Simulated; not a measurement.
An ordered 4-atom cell of Li2ICl on the rocksalt lattice (R-3m), relaxed with r2SCAN in a PAW code. It is trigonal, R-3m (No. 166); a = 3.982 Å, c = 19.273 Å in the conventional setting, 22.06 Å³ an atom. Cl has 6 Li at 2.70 Å; I has 6 Li at 2.92 Å; Li has 3 Cl at 2.70 Å and 3 I at 2.92 Å.

The axes x, y and z are those of this cell:
```yaml
crystal:
  lattice:
    - [1.99113, 1.14958, 6.42422]
    - [-1.99113, 1.14958, 6.42422]
    - [0.00000, -2.29916, 6.42422]
  atoms:
    - { symbol: Cl, position: [0.00000, 0.00000, 0.00000] }
    - { symbol: I, position: [0.50000, 0.50000, 0.50000] }
    - { symbol: Li, position: [0.26024, 0.26024, 0.26024] }
    - { symbol: Li, position: [0.73976, 0.73976, 0.73976] }
```

Unstrained: The PBE gap is direct at Γ: 3.404 eV. r2SCAN gives a direct gap of 4.064 eV at Γ. The HSE06 gap is direct at Γ: 4.395 eV. Meshes: PBE 8×8×8, r2SCAN 8×8×8, HSE06 6×6×6. Strains are changes of length per length. After each strain the atoms were relaxed again with r2SCAN within the symmetry that the strain leaves, so tilts or polar shifts that break it weren't tested; points keep the names that they have in the unstrained zone. These are computed values for a spin-unpolarised cell that may be hypothetical; none is a measurement.

Question: Estimate what uniaxial -1.3 % along x, other directions held does to the gap.

Answer: PBE: the gap goes from 3.404 to 3.344 eV (-0.060 eV); with r2SCAN the top three valence levels at Γ, grouped 2+1 from the top over 1204 meV, become 1+1+1 over 1327 meV. r2SCAN: the gap goes from 4.064 to 4.002 eV (-0.062 eV). The r2SCAN energy rises by 0.6 meV an atom.

Spin-orbit coupling is left out, which matters wherever the heavy atoms make up the band edges.

The splittings at Γ are without spin-orbit coupling, which regroups them where it is of like size or larger.

Wall times with 4 atoms in the input: PBE single point, 13 s on 4 threads; PBE band structure, 15 s on 2 threads; r2SCAN single point (2 runs), 24 to 25 s each on 2 to 4 threads; PBE relaxation, 63 s on 2 threads; r2SCAN relaxation, 74 s on 2 threads; HSE06 single point, 11 min on 2 threads. The processor wasn't recorded. Launch command of the longest: `dft run input.yaml --threads 2 --pin off --max-ram 2211MiB --backend cpu --events-out ev --progress --plain --runs-dir out`. The times give a sense of scale, and aren't a controlled comparison. The program was a development build.
